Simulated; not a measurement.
The numbers come from plane-wave PAW DFT: PBE, with U_eff = 6.83 eV on Ti d (all-electron-ortho-atomic projectors), collinear spin, 420 eV, 5×5×5 Γ-centred k points, gaussian occupations (width 0.0316 eV). Nothing was relaxed.

Computed maps in the lattice plane spanned by b (left to right, 5.83 Å, 18 points from zero) and c (bottom to top, 5.83 Å, 18 points from zero), 60° apart, at height 0.265 along a. The fields are smooth PAW ones with compensation charges, not the true ones near nuclei.

Valence density. Digits on a logarithmic scale: 0 up to 0.03 e/Å³, each further digit a factor of 1.6, 9 from 1.3 e/Å³ up:
```
234432112356654221
246664322357886422
357997532368999642
358999863358999964
457999985447999985
446899996445799986
445689997544578876
444567886544445655
345555665555443333
356766545567653222
357998654689986321
258999965689998531
247999986579999742
235899996568999963
223689997556899964
333357876545678764
233234555444455543
223222233344443322
```

Question: The cell is LiTi2O4. Which atoms lie within 0.2 Å of this plane, and where (fractions of b and c)?

Answer: O at (0.26, 0.26), O at (0.74, 0.74), O at (0.26, 0.71), O at (0.71, 0.26). The whole cell:
```xyz
14
Lattice="0.0000 4.1242 4.1242 4.1242 0.0000 4.1242 4.1242 4.1242 0.0000" Properties=species:S:1:pos:R:3 pbc="T T T"
Li    1.0310    1.0310    1.0310
Li    7.2173    7.2173    7.2173
Ti    4.1242    4.1242    4.1242
Ti    4.1242    2.0621    2.0621
Ti    2.0621    2.0621    4.1242
Ti    2.0621    4.1242    2.0621
O     2.1833    2.1833    2.1833
O     6.0650    4.2454    4.2454
O     4.0029    4.0029    2.1833
O     4.2454    6.0650    4.2454
O     2.1833    4.0029    4.0029
O     6.0650    6.0650    6.0650
O     4.0029    2.1833    4.0029
O     4.2454    4.2454    6.0650
```

Magnetic state (reached from a saved solution, and it need not be the lowest): Ti3 up, Ti4 down.

Origin: a known structure type with other elements, at an estimated volume, so it need not be a known compound. Caveats: atoms or cell far from equilibrium.

Timing: the run behind this (14 atoms in its input) took 3.5 min on 2 threads (processor not recorded). The command was `dft run input.yaml --threads 2 --pin off --max-ram 5120MiB --backend cpu --events-out ev --progress --plain --runs-dir out`. The program was a development build.
